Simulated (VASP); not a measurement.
**GeSe in VASP: one cell, several levels of theory**

GeSe in the rocksalt structure, under +3.0 % equal strain in all directions is computed at one geometry. Runs: PBE, r2SCAN. The results are then set beside those of the unnamed code for the same cell. This is a trial cell built on a prototype, not taken from a measured structure, and it needn't be the compound's ground state.

Program: VASP 6.6.1. PAW datasets, plane waves. No spin polarisation. The prototype was imposed, so other structures may be more stable.

## 1. The structure to begin with

The cell comes from an earlier relaxation with r2SCAN in another program.

It is cubic, Fm-3m (No. 225); a = 5.790 Å in the conventional setting, 24.27 Å³ an atom. Ge has 6 Se at 2.90 Å; Se has 6 Ge at 2.90 Å.

Coordinates:

```
CELL_PARAMETERS angstrom
0.00000 2.89522 2.89522
2.89522 0.00000 2.89522
2.89522 2.89522 0.00000
ATOMIC_POSITIONS crystal
Ge 0.00000 0.00000 0.00000
Se 0.50000 0.50000 0.50000
```

## 2. Single point with PBE

INCAR

```
ENCUT = 520.000000
SIGMA = 0.020000
EDIFF = 1.00e-07
GGA = PE
PREC = Accurate
IBRION = -1
ISIF = 2
ISMEAR = -1
NBANDS = 17
NELM = 120
NSW = 0
LASPH = .TRUE.
LCHARG = .FALSE.
LWAVE = .FALSE.
LREAL = .FALSE.
```

KPOINTS

```
KPOINTS created by Atomic Simulation Environment
0
Gamma
8 8 8
0 0 0
```

KPOINTS_OPT

```
special points
7
Reciprocal
0.0000000000 0.0000000000 0.0000000000 1
0.5000000000 0.0000000000 0.5000000000 1
0.6250000000 0.2500000000 0.6250000000 1
0.3750000000 0.3750000000 0.7500000000 1
0.5000000000 0.5000000000 0.5000000000 1
0.5000000000 0.2500000000 0.7500000000 1
0.0000000000 0.0000000000 0.5000000000 1
```

POSCAR

```
Ge Se
 1.0000000000000000
     0.0000000000000000    2.8952172824000000    2.8952172824000000
     2.8952172824000000    0.0000000000000000    2.8952172824000000
     2.8952172824000000    2.8952172824000000    0.0000000000000000
 Ge  Se
   1   1
Cartesian
  0.0000000000000000  0.0000000000000000  0.0000000000000000
  2.8952172824000000  2.8952172824000000  2.8952172824000000
```

The run uses the recommended PBE PAW datasets (20 valence electrons a neutral cell).

Command:

```console
mpirun -np 1 vasp_std
```

Standard output, without the iteration lines:

```text
POSCAR found type information on POSCAR GeSe
 POSCAR found :  2 types and       2 ions
 LDA part: xc-table for (Slater+PW92), standard interpolation
 POSCAR, INCAR and KPOINTS ok, starting setup
 FFT: planning ... GRIDC
 FFT: planning ... GRID_SOFT
 FFT: planning ... GRID
 WAVECAR not read
 entering main loop
 Start KPOINTS_OPT (optional k-point list driver)
k-point batch [1-7\7]
```

OSZICAR:

```text
N       E                     dE             d eps       ncg     rms          rms(c)
DAV:   1     0.114406935511E+03    0.11441E+03   -0.10084E+04  1057   0.231E+03
DAV:   2     0.511969432897E+01   -0.10929E+03   -0.10573E+03  1082   0.428E+02
DAV:   3    -0.819593705023E+01   -0.13316E+02   -0.13230E+02  1125   0.985E+01
DAV:   4    -0.854572600732E+01   -0.34979E+00   -0.34952E+00  1229   0.162E+01
DAV:   5    -0.855042413627E+01   -0.46981E-02   -0.46979E-02  1181   0.218E+00    0.269E+00
DAV:   6    -0.840996308071E+01    0.14046E+00   -0.39326E-01  1392   0.377E+00    0.155E+00
DAV:   7    -0.841197302501E+01   -0.20099E-02   -0.55525E-02  1115   0.114E+00    0.835E-01
DAV:   8    -0.841443806968E+01   -0.24650E-02   -0.83612E-03  1292   0.102E+00    0.157E-01
DAV:   9    -0.841413382286E+01    0.30425E-03   -0.14144E-03  1391   0.401E-01    0.486E-02
DAV:  10    -0.841419926524E+01   -0.65442E-04   -0.14535E-04  1176   0.965E-02    0.172E-02
DAV:  11    -0.841420214036E+01   -0.28751E-05   -0.18068E-05  1344   0.607E-02    0.299E-03
DAV:  12    -0.841420236251E+01   -0.22215E-06   -0.16829E-06  1311   0.166E-02    0.957E-04
DAV:  13    -0.841420224011E+01    0.12240E-06   -0.12982E-07   976   0.458E-03    0.454E-04
DAV:  14    -0.841420221149E+01    0.28624E-07   -0.21315E-08   712   0.119E-03
   1 F= -.84142022E+01 E0= -.84141632E+01  d E =-.780899E-04
       N       E                     dE             ncg
DAV:   1    -0.273917551744E+03   -0.48385E+04      272
DAV:   2    -0.104818041752E+04   -0.77426E+03      279
DAV:   3    -0.114930709441E+04   -0.10113E+03      267
DAV:   4    -0.115193542826E+04   -0.26283E+01      321
DAV:   5    -0.115197138708E+04   -0.35959E-01      282
DAV:   6    -0.115197229568E+04   -0.90860E-03      321
DAV:   7    -0.115197232874E+04   -0.33055E-04      292
DAV:   8    -0.115197233023E+04   -0.14970E-05      322
DAV:   9    -0.115197233030E+04   -0.67171E-07      234
```

The lines after F= are the extra pass for the points of KPOINTS_OPT, at fixed density; their E is not a total energy.

OUTCAR, selected sections:

```text
k-points           NKPTS =     29   k-points in BZ     NKDIM =     29   number of bands    NBANDS=     17

   NELECT =      20.0000    total number of electrons

   dimension x,y,z NGX =    30 NGY =   30 NGZ =   30
   dimension x,y,z NGXF=    60 NGYF=   60 NGZF=   60

  energy-cutoff  :      520.00
  volume of cell :       48.54
      direct lattice vectors                 reciprocal lattice vectors
     0.000000000  2.895217282  2.895217282    -0.172698610  0.172698610  0.172698610
     2.895217282  0.000000000  2.895217282     0.172698610 -0.172698610  0.172698610
     2.895217282  2.895217282  0.000000000     0.172698610  0.172698610 -0.172698610

 k-points in reciprocal lattice and weights: KPOINTS created by Atomic Simulation Env
   0.00000000  0.00000000  0.00000000       0.002
   0.12500000  0.00000000  0.00000000       0.016
   0.25000000  0.00000000  0.00000000       0.016
   0.37500000  0.00000000  0.00000000       0.016
   0.50000000  0.00000000  0.00000000       0.008
   0.12500000  0.12500000  0.00000000       0.012
   0.25000000  0.12500000  0.00000000       0.047
   0.37500000  0.12500000  0.00000000       0.047
[... 21 more k-points ...]

 E-fermi :   4.2697

 k-point     1 :       0.0000    0.0000    0.0000
  band No.  band energies     occupation
      1     -20.8913      2.00000
      2     -20.8913      2.00000
      3     -20.8907      2.00000
      4     -20.8907      2.00000
      5     -20.8907      2.00000
      6      -9.9270      2.00000
      7      -1.5819      2.00000
      8       2.2150      2.00000
      9       2.2150      2.00000
     10       2.2150      2.00000
     11       8.0656      0.00000
     12       8.0656      0.00000
     13       8.0656      0.00000
     14      10.4449      0.00000
     15      10.4449      0.00000
     16      10.4449      0.00000
     17      12.6269      0.00000

 k-point     2 :       0.1250    0.0000    0.0000
  band No.  band energies     occupation
      1     -20.8916      2.00000
      2     -20.8916      2.00000
      3     -20.8906      2.00000
      4     -20.8903      2.00000
      5     -20.8903      2.00000
      6      -9.7937      2.00000
      7      -2.1153      2.00000
      8       2.2284      2.00000
      9       2.2284      2.00000
     10       2.5384      2.00000
     11       7.3738      0.00000
     12       7.3977      0.00000
     13       7.3977      0.00000
     14      10.4244      0.00000
     15      10.8253      0.00000
     16      10.8253      0.00000
     17      13.6506      0.00000

 k-point     3 :       0.2500    0.0000    0.0000
  band No.  band energies     occupation
      1     -20.8922      2.00000
      2     -20.8922      2.00000
      3     -20.8903      2.00000
      4     -20.8891      2.00000
      5     -20.8891      2.00000
      6      -9.4249      2.00000
      7      -3.2283      2.00000
      8       2.2866      2.00000
      9       2.2866      2.00000
     10       3.1112      2.00000
     11       6.1650      0.00000
     12       6.2635      0.00000
     13       6.2635      0.00000
     14      10.8616      0.00000
     15      11.8931      0.00000
     16      11.8931      0.00000
     17      15.8786      0.00000

 k-point     4 :       0.3750    0.0000    0.0000
  band No.  band energies     occupation
      1     -20.8929      2.00000
      2     -20.8929      2.00000
      3     -20.8900      2.00000
      4     -20.8879      2.00000
      5     -20.8879      2.00000
      6      -8.9509      2.00000
      7      -4.2869      2.00000
      8       2.3958      2.00000
      9       2.3958      2.00000
     10       3.6529      2.00000
     11       5.0933      0.00000
     12       5.3722      0.00000
     13       5.3722      0.00000
     14      12.0737      0.00000
     15      13.5603      0.00000
     16      13.5603      0.00000
     17      16.0339      0.00000

[... the tables of k-points 5 to 29 left out ...]

  Total       -0.9918795     -0.9918795     -0.9918795     -0.0000000      0.0000000     -0.0000000
  in kB      -32.7413085    -32.7413085    -32.7413085     -0.0000000      0.0000000     -0.0000000
  external PRESSURE =     -32.7413085 kB  Pullay stress =       0.0000000 kB

 POSITION                                       TOTAL-FORCE (eV/Angst)
 -----------------------------------------------------------------------------------
      0.00000      0.00000      0.00000         0.000000      0.000000      0.000000
      2.89522      2.89522      2.89522         0.000000      0.000000     -0.000000
 -----------------------------------------------------------------------------------
    total drift:                               -0.000000      0.000000      0.000000

  FREE ENERGIE OF THE ION-ELECTRON SYSTEM (eV)
  ---------------------------------------------------
  free  energy   TOTEN  =        -8.4142022115 eV

  energy  without entropy=       -8.4141241216  energy(sigma->0) =       -8.41416317
```

Hardware: 1 MPI rank of Intel Xeon Platinum 8488C, shared host.

The levels at the points of KPOINTS_OPT are read from vasprun.xml.

Band energies at the special points (eV, zero at the top of v, the last band that the electrons fill by count):

| point | v−1 | v | c | c+1 |
| --- | --- | --- | --- | --- |
| Γ | -1.98 | -1.98 | 3.87 | 3.87 |
| X | -3.63 | -3.63 | 3.29 | 5.19 |
| U | -3.13 | -2.73 | 3.37 | 3.42 |
| K | -3.13 | -2.73 | 3.37 | 3.42 |
| L | -1.73 | 0.00 | 0.14 | 0.83 |
| W | -4.81 | -0.84 | 1.17 | 5.30 |

PBE gives a direct gap of 0.14 eV at L. The pressure is -3.27 GPa; the forces vanish within 0.01 eV/Å.

## 3. Single point with r2SCAN

Edit INCAR of step 2 so:

```diff
@@ -3,3 +3,4 @@
 EDIFF = 1.00e-07
-GGA = PE
+ALGO = Normal
+METAGGA = R2SCAN
 PREC = Accurate
```

KPOINTS is that of step 2.

KPOINTS_OPT is that of step 2.

POSCAR is that of step 2.

Command:

```console
mpirun -np 1 vasp_std
```

Standard output, without the iteration lines:

```text
POSCAR found type information on POSCAR GeSe
 POSCAR found :  2 types and       2 ions
 -----------------------------------------------------------------------------
|                                                                             |
|                                                                             |
|     You enforced a specific xc type in the INCAR file but a different       |
|     I HOPE YOU KNOW WHAT YOU ARE DOING!                                     |
|                                                                             |
 -----------------------------------------------------------------------------

 LDA part: xc-table for (None), standard interpolation
 POSCAR, INCAR and KPOINTS ok, starting setup
 FFT: planning ... GRIDC
 FFT: planning ... GRID_SOFT
 FFT: planning ... GRID
 WAVECAR not read
 entering main loop
 Start KPOINTS_OPT (optional k-point list driver)
k-point batch [1-7\7]
```

OSZICAR:

```text
N       E                     dE             d eps       ncg     rms          rms(c)
DAV:   1     0.949344024794E+02    0.94934E+02   -0.10321E+04  1057   0.236E+03
DAV:   2    -0.170695472799E+02   -0.11200E+03   -0.10836E+03  1082   0.439E+02
DAV:   3    -0.307783250664E+02   -0.13709E+02   -0.13621E+02  1125   0.101E+02
DAV:   4    -0.311375245259E+02   -0.35920E+00   -0.35893E+00  1237   0.167E+01
DAV:   5    -0.311423103604E+02   -0.47858E-02   -0.47856E-02  1181   0.223E+00    0.300E+00
DAV:   6    -0.283809005002E+02    0.27614E+01   -0.64760E-01  1100   0.984E+00    0.205E+00
DAV:   7    -0.283884152924E+02   -0.75148E-02   -0.10496E-01  1184   0.258E+00    0.896E-01
DAV:   8    -0.283938392212E+02   -0.54239E-02   -0.87621E-03  1289   0.116E+00    0.203E-01
DAV:   9    -0.283945803351E+02   -0.74111E-03   -0.14086E-03  1212   0.275E-01    0.938E-02
DAV:  10    -0.283945919216E+02   -0.11586E-04   -0.30139E-04  1363   0.246E-01    0.230E-02
DAV:  11    -0.283946170629E+02   -0.25141E-04   -0.24203E-05  1140   0.379E-02    0.247E-02
DAV:  12    -0.283946099561E+02    0.71068E-05   -0.38106E-05  1354   0.971E-02    0.113E-03
DAV:  13    -0.283946102889E+02   -0.33286E-06   -0.93295E-07  1068   0.833E-03    0.103E-03
DAV:  14    -0.283946102884E+02    0.52069E-09   -0.53696E-08   879   0.260E-03
   1 F= -.28394610E+02 E0= -.28394608E+02  d E =-.440318E-05
       N       E                     dE             ncg
DAV:   1    -0.333355162045E+03   -0.48980E+04      272
DAV:   2    -0.113841972974E+04   -0.80506E+03      271
DAV:   3    -0.124345333283E+04   -0.10503E+03      267
DAV:   4    -0.124615607282E+04   -0.27027E+01      321
DAV:   5    -0.124619396628E+04   -0.37893E-01      274
DAV:   6    -0.124619495228E+04   -0.98601E-03      312
DAV:   7    -0.124619498846E+04   -0.36179E-04      299
DAV:   8    -0.124619499013E+04   -0.16637E-05      324
DAV:   9    -0.124619499020E+04   -0.78224E-07      265
```

Parts of OUTCAR:

```text
k-points           NKPTS =     29   k-points in BZ     NKDIM =     29   number of bands    NBANDS=     17

   NELECT =      20.0000    total number of electrons

   dimension x,y,z NGX =    30 NGY =   30 NGZ =   30
   dimension x,y,z NGXF=    60 NGYF=   60 NGZF=   60

  energy-cutoff  :      520.00
  volume of cell :       48.54
      direct lattice vectors                 reciprocal lattice vectors
     0.000000000  2.895217282  2.895217282    -0.172698610  0.172698610  0.172698610
     2.895217282  0.000000000  2.895217282     0.172698610 -0.172698610  0.172698610
     2.895217282  2.895217282  0.000000000     0.172698610  0.172698610 -0.172698610

 k-points in reciprocal lattice and weights: KPOINTS created by Atomic Simulation Env
   0.00000000  0.00000000  0.00000000       0.002
   0.12500000  0.00000000  0.00000000       0.016
   0.25000000  0.00000000  0.00000000       0.016
   0.37500000  0.00000000  0.00000000       0.016
   0.50000000  0.00000000  0.00000000       0.008
   0.12500000  0.12500000  0.00000000       0.012
   0.25000000  0.12500000  0.00000000       0.047
   0.37500000  0.12500000  0.00000000       0.047
[... 21 more k-points ...]

 E-fermi :   4.2687

 k-point     1 :       0.0000    0.0000    0.0000
  band No.  band energies     occupation
      1     -21.8144      2.00000
      2     -21.8144      2.00000
      3     -21.8106      2.00000
      4     -21.8106      2.00000
      5     -21.8106      2.00000
      6     -10.7213      2.00000
      7      -1.7839      2.00000
      8       1.8565      2.00000
      9       1.8565      2.00000
     10       1.8565      2.00000
     11       8.1246      0.00000
     12       8.1246      0.00000
     13       8.1246      0.00000
     14      10.7591      0.00000
     15      10.7591      0.00000
     16      10.7591      0.00000
     17      12.9031      0.00000

 k-point     2 :       0.1250    0.0000    0.0000
  band No.  band energies     occupation
      1     -21.8147      2.00000
      2     -21.8146      2.00000
      3     -21.8105      2.00000
      4     -21.8102      2.00000
      5     -21.8102      2.00000
      6     -10.5810      2.00000
      7      -2.3988      2.00000
      8       1.8749      2.00000
      9       1.8749      2.00000
     10       2.2631      2.00000
     11       7.4205      0.00000
     12       7.4205      0.00000
     13       7.4517      0.00000
     14      10.7377      0.00000
     15      11.1510      0.00000
     16      11.1510      0.00000
     17      13.9833      0.00000

 k-point     3 :       0.2500    0.0000    0.0000
  band No.  band energies     occupation
      1     -21.8153      2.00000
      2     -21.8153      2.00000
      3     -21.8102      2.00000
      4     -21.8092      2.00000
      5     -21.8091      2.00000
      6     -10.1925      2.00000
      7      -3.6317      2.00000
      8       1.9453      2.00000
      9       1.9453      2.00000
     10       2.9572      2.00000
     11       6.2254      0.00000
     12       6.2254      0.00000
     13       6.2387      0.00000
     14      11.1923      0.00000
     15      12.2564      0.00000
     16      12.2564      0.00000
     17      16.3396      0.00000

 k-point     4 :       0.3750    0.0000    0.0000
  band No.  band energies     occupation
      1     -21.8160      2.00000
      2     -21.8160      2.00000
      3     -21.8099      2.00000
      4     -21.8080      2.00000
      5     -21.8080      2.00000
      6      -9.6921      2.00000
      7      -4.7776      2.00000
      8       2.0675      2.00000
      9       2.0676      2.00000
     10       3.5836      2.00000
     11       5.1430      0.00000
     12       5.2874      0.00000
     13       5.2874      0.00000
     14      12.4572      0.00000
     15      13.9866      0.00000
     16      13.9866      0.00000
     17      16.5608      0.00000

[... the tables of k-points 5 to 29 left out ...]

  Total       -1.4139797     -1.4139797     -1.4139797      0.0000000     -0.0000000      0.0000000
  in kB      -46.6745643    -46.6745643    -46.6745643      0.0000000     -0.0000000      0.0000000
  external PRESSURE =     -46.6745643 kB  Pullay stress =       0.0000000 kB

 POSITION                                       TOTAL-FORCE (eV/Angst)
 -----------------------------------------------------------------------------------
      0.00000      0.00000      0.00000         0.000000      0.000000      0.000000
      2.89522      2.89522      2.89522        -0.000000     -0.000000     -0.000000
 -----------------------------------------------------------------------------------
    total drift:                               -0.000000      0.000000      0.000000

  FREE ENERGIE OF THE ION-ELECTRON SYSTEM (eV)
  ---------------------------------------------------
  free  energy   TOTEN  =       -28.3946102884 eV

  energy  without entropy=      -28.3946058852  energy(sigma->0) =      -28.39460809
```

Hardware: 1 MPI rank of Intel Xeon Platinum 8488C, shared host.

The levels at the points of KPOINTS_OPT are read from vasprun.xml.

Near the gap, in eV above the top of the last filled band v; c is the band after it:

| point | v−1 | v | c | c+1 |
| --- | --- | --- | --- | --- |
| Γ | -2.27 | -2.27 | 4.00 | 4.00 |
| X | -3.95 | -3.95 | 3.58 | 5.40 |
| U | -3.43 | -2.93 | 3.45 | 3.60 |
| K | -3.43 | -2.93 | 3.45 | 3.60 |
| L | -1.99 | 0.00 | 0.28 | 0.80 |
| W | -5.13 | -1.00 | 1.20 | 5.57 |

Gap with r2SCAN: 0.28 eV, direct (L). Pressure: -4.67 GPa; the forces vanish within 0.01 eV/Å.

## 4. What came out

```
 level  gap (eV)  pressure (GPa)  unnamed: gap (eV)  unnamed: pressure (GPa)
   PBE      0.14           -3.27              0.14                   -3.30
r2SCAN      0.28           -4.67              0.28                   -4.62
```

In words: The gap spans 0.14 eV (PBE) to 0.28 eV (r2SCAN). The pressure is highest with PBE (-3.3 GPa) and lowest with r2SCAN (-4.7 GPa), which orders the cells that they would relax to. The two programs agree on the gap within 0.01 eV, far less than the spread between functionals. Each program uses its own PAW datasets and cutoff. VASP's cell holds 20 valence electrons and the unnamed code's 30.

Wall time of the runs with 2 atoms in the input: PBE single point, 24 s; r2SCAN single point, 77 s. They ran on one MPI rank of Intel Xeon Platinum 8488C. Each time covers all that its run computed. The machines were shared, so the times are rough.
